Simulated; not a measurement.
Level of theory: DFT PBE, scalar-relativistic, plane waves, PAW. All cells share a 420 eV cutoff and Γ-centred k meshes spaced at most about 0.3 Å⁻¹ (about 0.25 or finer for metals, 2π included). No spin polarisation.

These are static total energies at zero pressure.

Compare these two cells of Sb2O, each relaxed at this level.

A.

```xyz
3
Lattice="-1.5778 1.5778 5.8648 1.5778 -1.5778 5.8648 1.5778 1.5778 -5.8648" Properties=species:S:1:pos:R:3 pbc="T T T"
Sb    0.0000    0.0000    7.3944
Sb    0.0000    0.0000    4.3352
O     0.0000    0.0000    0.0000
```

B.

```xyz
3
Lattice="4.4582 0.0000 0.0000 0.0000 4.4582 0.0000 0.0000 0.0000 3.0513" Properties=species:S:1:pos:R:3 pbc="T T T"
Sb    2.2291    0.0000    0.0000
Sb    0.0000    2.2291    0.0000
O     0.0000    0.0000    1.5256
```

Question: Which would you expect to be lower, and how large is the difference?

Answer: B is lower, by 32 meV/atom. A has space group I4/mmm (No. 139), 19.5 Å³/atom and no gap on its mesh; B has space group P4/mmm (No. 123), 20.2 Å³/atom and no gap. B holds Sb–Sb bonds in all directions (shortest 3.05 Å); in A the shortest Sb–Sb distance is 3.06 Å, near bonding range too. Even the lower one lies +0.05 eV/atom against the reference forms of the elements (uncorrected), a margin that errors in the energy of the gaseous reference can exceed. In A, around Sb lie 4 O at 2.71 Å and 5 Sb at 3.06–3.16 Å; O is surrounded by 8 Sb at 2.71 Å and 4 O at 3.16 Å. In B, Sb has 4 O at 2.70 Å and 6 Sb at 3.05–3.15 Å; O is surrounded by 8 Sb at 2.70 Å and 2 O at 3.05 Å. Both come from invented guesses. The lowest form computed isn't among them: it has space group P4_2/mnm (No. 136), 22.4 Å³/atom and lies 261 meV/atom below the best shown.

Weakly bound directions are ill-defined at this level, which has no dispersion term (I4/mmm), and this can change margins and order among such cells. Spin–orbit coupling, which can matter for Sb, is left out. Cells relaxed within their symmetry can be saddle points. Some candidate types were left out of the draw beforehand, so a known form may be missing.
